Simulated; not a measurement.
# Rh: LDA, GGA and meta-GGA on one cell, part 2 of 2

How much do pressure and electronic structure of Rh hang on the functional? The cell is held and solved under LDA, PBEsol, r²SCAN. Some runs scale the volume too.

Several functionals; a cell built from a prototype (bcc type), not taken from measurement.

## (7) PBEsol, PAW, volume × 1.04

input.yaml reads:

```yaml
crystal:
  lattice:
    - [-1.5554302917, 1.5554302917, 1.5554302917]
    - [1.5554302917, -1.5554302917, 1.5554302917]
    - [1.5554302917, 1.5554302917, -1.5554302917]
  atoms:
    - { symbol: Rh, position: [0.0, 0.0, 0.0] }
kpoints:
  mp_grid: { grid: [16, 16, 16] }
scf:
  occupations: { method: fermi_dirac, width: 0.05 }
hamiltonian:
  xc: pbesol
  pseudopotentials: { kind: paw }
output:
  forces: true
  stress: true
  eigenvalues: true
  efg: { contact_densities: true }
```

Started as:

```bash
> dft run input.yaml --threads 1 --pin off --max-ram 2048MiB --backend cpu --events-out ev --progress --plain --runs-dir out
```

The log of the run, shortened:

```text
Rh: output.efg is read without spin–orbit coupling, which moves field gradients at and beside such atoms by some per cent and up to a factor of two; PAW files take it under magnetization.noncollinear and magnetization.spin_orbit
[...]
Pseudopotentials: kind: paw
Pseudopotential: Rh, paw, valence charge 17, recommended cutoff 420 eV (normal)
Functional definition: PBEsol
[...]
Crystal: 1 atoms, lattice volume = 15.053 Å³
Basis set: ecut = 420 eV, 321 PW (Γ), exchange–correlation on 40×40×40 points (8 copies of the dense FFT grid, shifted against one another)
Bands: 13, of which v1, the nominal top of the filled ones, is band 9 counted from 1 (8 counted from 0)
Symmetry: 48 space group operations
Space group: Im-3m (ITA 229), of the structure as read, at distance tolerance 2.5e-5 Å
k-points: 145 of 4096
[...]
SCF converged after 6 iterations
Free energy (F): -6338.295826 eV
[...]
E sigma→0 (E₀):  -6338.283384 eV
Entropy (-TS):   -0.024883 eV (-24.883 meV/atom)
Fermi energy:    19.599638 eV
[...]
--- Forces (eV/Å), atoms counted from 1 ---
  atom   1  Rh    -0.00000000    -0.00000000    -0.00000000
[...]
--- Stress (GPa, compression-positive) ---
      -17.545045      -0.000000       0.000000
        0.000000     -17.545045      -0.000000
       -0.000000      -0.000000     -17.545045
  P = ⅓ Tr σ = -17.5450 GPa (-175.450 kbar)
--- PAW observables at the nuclei: V_zz in 10²¹ V/m², potentials from the cell's mean, atoms counted from 1 ---
  atom   1  Rh V_zz =    -0.000000   η = 0.0000   by run symmetry: forbidden
            electrostatic potential = -7027.111956 V   contact ρ = 788669.764908 e/Å³
--- Band table (eV; the first three rows and the last of 145) ---
  k-point 0: bands = ["-58.6536", "-26.2462", "-26.2462", "-26.2462", "12.3664", "16.9985", "16.9985", "16.9985", "19.2217", "19.2217", "37.6836", "37.6836", "37.6836"]
[...]
```

Wall time 3.2 s (1 thread of AMD EPYC 7R43 (Zen 3), shared host); peak memory 0.39 GiB.

This run gives: pressure -17.55 GPa; no gap.

## (8) r²SCAN, LAPW

input.yaml reads:

```yaml
crystal:
  lattice:
    - [-1.5352276116, 1.5352276116, 1.5352276116]
    - [1.5352276116, -1.5352276116, 1.5352276116]
    - [1.5352276116, 1.5352276116, -1.5352276116]
  atoms:
    - { symbol: Rh, position: [0.0, 0.0, 0.0] }
kpoints:
  mp_grid: { grid: [16, 16, 16] }
  band_path:
    path:
      - [0.0, 0.0, 0.0]
      - [0.5, -0.5, 0.5]
      - [0.0, 0.0, 0.5]
      - [0.0, 0.0, 0.0]
      - [0.25, 0.25, 0.25]
      - [0.5, -0.5, 0.5]
      - [0.25, 0.25, 0.25]
      - [0.0, 0.0, 0.5]
    npoints: 5
scf:
  occupations: { method: fermi_dirac, width: 0.05 }
hamiltonian:
  xc: r2scan
  pseudopotentials: { kind: all_electron, lapw: { basis_error: 0.0005 } }
output:
  forces: true
  stress: true
  eigenvalues: true
```

Started as:

```bash
> dft run input.yaml --threads 1 --pin off --max-ram 2048MiB --backend cpu --events-out ev --progress --plain --runs-dir out
```

The log of the run, shortened:

```text
LAPW: plane waves up to 8.937 Å⁻¹, error target 5.0e-4 eV per atom; small_component_spin mean_spin; Rh in spheres of 1.330 Å, 27 of its electrons in bands, Dirac shells []
[...]
[... 2 set-up lines as earlier in the session ...]
Functional definition: r2SCAN
[...]
Crystal: 1 atoms, lattice volume = 14.474 Å³
Basis set: ecut = 304.3304607862985 eV, 177 PW (Γ), exchange–correlation at level 3
Bands: 18, of which v1, the nominal top of the filled ones, is band 14 counted from 1 (13 counted from 0)
[... 2 set-up lines as earlier in the session ...]
k-points: 145 of 4096
[...]
SCF iter   1: F=—  HF=-130205.782801 eV  |F-HF|=—  |Δ(HF+E_count)|=         —  Δρ=3.20e-2  dr2=9.00e-2  dr2_τ=5.04e-1  ethr=3.31e-4  ⟨swp⟩=2.9  Hψ=17209  notcnv=0
[...]
NSCF: frozen V_eff on 36 k-points
SCF converged after 7 iterations
Free energy (F): -130205.518061 eV
[...]
E sigma→0 (E₀):  -130205.507563 eV
Entropy (-TS):   -0.020994 eV (-20.994 meV/atom)
Fermi energy:    22.649647 eV
[...]
--- Forces (eV/Å), atoms counted from 1 ---
  atom   1  Rh    -0.00000000    -0.00000000     0.00000000
[...]
--- Stress (GPa, compression-positive) ---
       -6.020807       0.000000      -0.000000
        0.000000      -6.020807      -0.000000
       -0.000000      -0.000000      -6.020807
  P = ⅓ Tr σ = -6.0208 GPa (-60.208 kbar)
--- Band table (eV; the first three rows and the last of 145) ---
  k-point 0: bands = ["-276.7052", "-276.7052", "-276.7052", "-276.6985", "-276.6985", "-57.9778", "-24.6825", "-24.6825", "-24.6825", "15.1162", "19.8544", "19.8544", "19.8544", "22.2005", "22.2005", "41.7366", "41.7366", "41.7366"]
[...]
```

It took 21 s on 1 thread of AMD EPYC 7R43 (Zen 3), shared host; peak memory 0.43 GiB.

In short: pressure -6.02 GPa; no gap.

## (9) r²SCAN, PAW

input.yaml, as its differences from that of step 8:

```diff
@@ -24,3 +24,3 @@
   xc: r2scan
-  pseudopotentials: { kind: all_electron, lapw: { basis_error: 0.0005 } }
+  pseudopotentials: { kind: paw }
 output:
@@ -29 +29,2 @@
   eigenvalues: true
+  efg: { contact_densities: true }
```

Started as:

```bash
> dft run input.yaml --threads 1 --pin off --max-ram 2048MiB --backend cpu --events-out ev --progress --plain --runs-dir out
```

The log of the run, shortened:

```text
Rh: output.efg is read without spin–orbit coupling, which moves field gradients at and beside such atoms by some per cent and up to a factor of two; PAW files take it under magnetization.noncollinear and magnetization.spin_orbit
[...]
[... 1 set-up line as earlier in the session ...]
Pseudopotential: Rh, paw, valence charge 17, recommended cutoff 500 eV (meta_gga)
[... 1 set-up line as earlier in the session ...]
[...]
Crystal: 1 atoms, lattice volume = 14.474 Å³
Basis set: ecut = 500 eV, 369 PW (Γ), exchange–correlation on 80×80×80 points (64 copies of the dense FFT grid, shifted against one another)
Bands: 13, of which v1, the nominal top of the filled ones, is band 9 counted from 1 (8 counted from 0)
[... 2 set-up lines as earlier in the session ...]
k-points: 145 of 4096
[...]
NSCF: frozen V_eff on 36 k-points
SCF converged after 6 iterations
Free energy (F): -6414.902138 eV
[...]
E sigma→0 (E₀):  -6414.891676 eV
Entropy (-TS):   -0.020924 eV (-20.924 meV/atom)
Fermi energy:    20.578116 eV
[...]
--- Forces (eV/Å), atoms counted from 1 ---
  atom   1  Rh    -0.00000000    -0.00000000     0.00000000
[...]
--- Stress (GPa, compression-positive) ---
       -6.136993       0.000000      -0.000000
        0.000000      -6.136993      -0.000000
        0.000000      -0.000000      -6.136993
  P = ⅓ Tr σ = -6.1370 GPa (-61.370 kbar)
--- PAW observables at the nuclei: V_zz in 10²¹ V/m², potentials from the cell's mean, atoms counted from 1 ---
  atom   1  Rh V_zz =    -0.000000   η = 0.0000   by run symmetry: forbidden
            electrostatic potential = -7028.004128 V   contact ρ = 789339.384405 e/Å³
--- Band table (eV; the first three rows and the last of 145) ---
  k-point 0: bands = ["-60.0385", "-26.7508", "-26.7508", "-26.7508", "13.0421", "17.7817", "17.7817", "17.7817", "20.1273", "20.1273", "39.6684", "39.6684", "39.6684"]
[...]
```

Run time: 6.1 s. Hardware: 1 thread of AMD EPYC 7R43 (Zen 3), shared host; peak memory 0.44 GiB.

In short: pressure -6.14 GPa; no gap.

## (10) r²SCAN, LAPW, volume × 0.96

input.yaml reads:

```yaml
crystal:
  lattice:
    - [-1.514478749, 1.514478749, 1.514478749]
    - [1.514478749, -1.514478749, 1.514478749]
    - [1.514478749, 1.514478749, -1.514478749]
  atoms:
    - { symbol: Rh, position: [0.0, 0.0, 0.0] }
kpoints:
  mp_grid: { grid: [16, 16, 16] }
scf:
  occupations: { method: fermi_dirac, width: 0.05 }
hamiltonian:
  xc: r2scan
  pseudopotentials: { kind: all_electron, lapw: { basis_error: 0.0005 } }
output:
  forces: true
  stress: true
  eigenvalues: true
```

Started as:

```bash
> dft run input.yaml --threads 1 --pin off --max-ram 2048MiB --backend cpu --events-out ev --progress --plain --runs-dir out
```

The log of the run, shortened:

```text
LAPW: plane waves up to 9.070 Å⁻¹, error target 5.0e-4 eV per atom; small_component_spin mean_spin; Rh in spheres of 1.312 Å, 27 of its electrons in bands, Dirac shells []
[...]
[... 3 set-up lines as earlier in the session ...]
[...]
Crystal: 1 atoms, lattice volume = 13.895 Å³
Basis set: ecut = 313.4529364519068 eV, 177 PW (Γ), exchange–correlation at level 3
Bands: 18, of which v1, the nominal top of the filled ones, is band 14 counted from 1 (13 counted from 0)
[... 2 set-up lines as earlier in the session ...]
k-points: 145 of 4096
[...]
SCF iter   1: F=—  HF=-130205.784220 eV  |F-HF|=—  |Δ(HF+E_count)|=         —  Δρ=3.34e-2  dr2=9.18e-2  dr2_τ=4.72e-1  ethr=3.38e-4  ⟨swp⟩=2.9  Hψ=17192  notcnv=0
[...]
SCF iter   7: F=-130205.522145 eV  HF=-130205.522145 eV  |F-HF|=4.00e-8  |Δ(HF+E_count)|=   9.01e-6  Δρ=2.73e-5  dr2=3.37e-8  dr2_τ=1.32e-8  ethr=3.22e-9  ⟨swp⟩=3.0  Hψ=7932  notcnv=0
[...]
SCF converged after 7 iterations
Free energy (F): -130205.522145 eV
[...]
E sigma→0 (E₀):  -130205.512121 eV
Entropy (-TS):   -0.020049 eV (-20.049 meV/atom)
Fermi energy:    23.856912 eV
[...]
--- Forces (eV/Å), atoms counted from 1 ---
  atom   1  Rh    -0.00000000     0.00000000     0.00000000
[...]
--- Stress (GPa, compression-positive) ---
        4.188382       0.000000      -0.000000
        0.000000       4.188382      -0.000000
       -0.000000      -0.000000       4.188382
  P = ⅓ Tr σ = 4.1884 GPa (41.884 kbar)
--- Band table (eV; the first three rows and the last of 145) ---
  k-point 0: bands = ["-275.5538", "-275.5538", "-275.5538", "-275.5471", "-275.5471", "-56.8779", "-23.5307", "-23.5307", "-23.5307", "16.0340", "20.8811", "20.8811", "20.8811", "23.3714", "23.3714", "42.9919", "42.9919", "42.9919"]
[...]
```

Wall time 19 s (1 thread of AMD EPYC 7R43 (Zen 3), shared host); peak memory 0.42 GiB.

In short: pressure 4.19 GPa; no gap.

## (11) r²SCAN, PAW, volume × 0.96

input.yaml, as its differences from that of step 10:

```diff
@@ -13,3 +13,3 @@
   xc: r2scan
-  pseudopotentials: { kind: all_electron, lapw: { basis_error: 0.0005 } }
+  pseudopotentials: { kind: paw }
 output:
@@ -18 +18,2 @@
   eigenvalues: true
+  efg: { contact_densities: true }
```

Started as:

```bash
> dft run input.yaml --threads 1 --pin off --max-ram 2048MiB --backend cpu --events-out ev --progress --plain --runs-dir out
```

The log of the run, shortened:

```text
Rh: output.efg is read without spin–orbit coupling, which moves field gradients at and beside such atoms by some per cent and up to a factor of two; PAW files take it under magnetization.noncollinear and magnetization.spin_orbit
[...]
[... 3 set-up lines as earlier in the session ...]
[...]
Crystal: 1 atoms, lattice volume = 13.895 Å³
Basis set: ecut = 500 eV, 369 PW (Γ), exchange–correlation on 80×80×80 points (64 copies of the dense FFT grid, shifted against one another)
Bands: 13, of which v1, the nominal top of the filled ones, is band 9 counted from 1 (8 counted from 0)
[... 2 set-up lines as earlier in the session ...]
k-points: 145 of 4096
[...]
SCF converged after 6 iterations
Free energy (F): -6414.906657 eV
[...]
E sigma→0 (E₀):  -6414.896669 eV
Entropy (-TS):   -0.019977 eV (-19.977 meV/atom)
Fermi energy:    21.699156 eV
[...]
--- Forces (eV/Å), atoms counted from 1 ---
  atom   1  Rh    -0.00000000    -0.00000000    -0.00000000
[...]
--- Stress (GPa, compression-positive) ---
        4.064786       0.000000       0.000000
        0.000000       4.064786       0.000000
       -0.000000      -0.000000       4.064786
  P = ⅓ Tr σ = 4.0648 GPa (40.648 kbar)
--- PAW observables at the nuclei: V_zz in 10²¹ V/m², potentials from the cell's mean, atoms counted from 1 ---
  atom   1  Rh V_zz =    +0.000000   η = 0.0000   by run symmetry: forbidden
            electrostatic potential = -7029.193370 V   contact ρ = 789342.858457 e/Å³
--- Band table (eV; the first three rows and the last of 145) ---
  k-point 0: bands = ["-59.0247", "-25.6854", "-25.6854", "-25.6854", "13.8734", "18.7218", "18.7218", "18.7218", "21.2116", "21.2116", "40.8377", "40.8378", "40.8378"]
[...]
```

Wall time 5.3 s (1 thread of AMD EPYC 7R43 (Zen 3), shared host); peak memory 0.38 GiB.

Read from it: pressure 4.06 GPa; no gap.

## (12) Comparison

```
                        run  pressure (GPa)  SCF cycles, all passes
                  LDA, LAPW          -15.51                       7
                   LDA, PAW          -15.52                       6
               PBEsol, LAPW           -9.92                       7
                PBEsol, PAW           -9.89                       6
PBEsol, LAPW, volume × 1.04          -17.57                       7
 PBEsol, PAW, volume × 1.04          -17.55                       6
               r²SCAN, LAPW           -6.02                       7
                r²SCAN, PAW           -6.14                       6
r²SCAN, LAPW, volume × 0.96            4.19                       7
 r²SCAN, PAW, volume × 0.96            4.06                       6
```

## (13) Summary of results

This closing draws on all 2 parts.

| quantity | value |
| --- | --- |
| pressure, LDA (LAPW) | -15.51 GPa |
| pressure, PBEsol (LAPW) | -9.92 GPa |
| pressure, r²SCAN (LAPW) | -6.02 GPa |
| pressure, PBEsol, LAPW, volume × 1.04 | -17.57 GPa |
| pressure, r²SCAN, LAPW, volume × 0.96 | 4.19 GPa |

In words: LAPW pressures run LDA (-15.5 GPa) < PBEsol (-9.9 GPa) < r²SCAN (-6.0 GPa); a lower pressure means a smaller equilibrium volume. A straight line through the two r²SCAN volumes puts zero pressure near 14.13 Å³/atom. Over the pairs set side by side here (LDA, PBEsol, PBEsol, r²SCAN, r²SCAN), PAW stays within 0.12 GPa of LAPW.
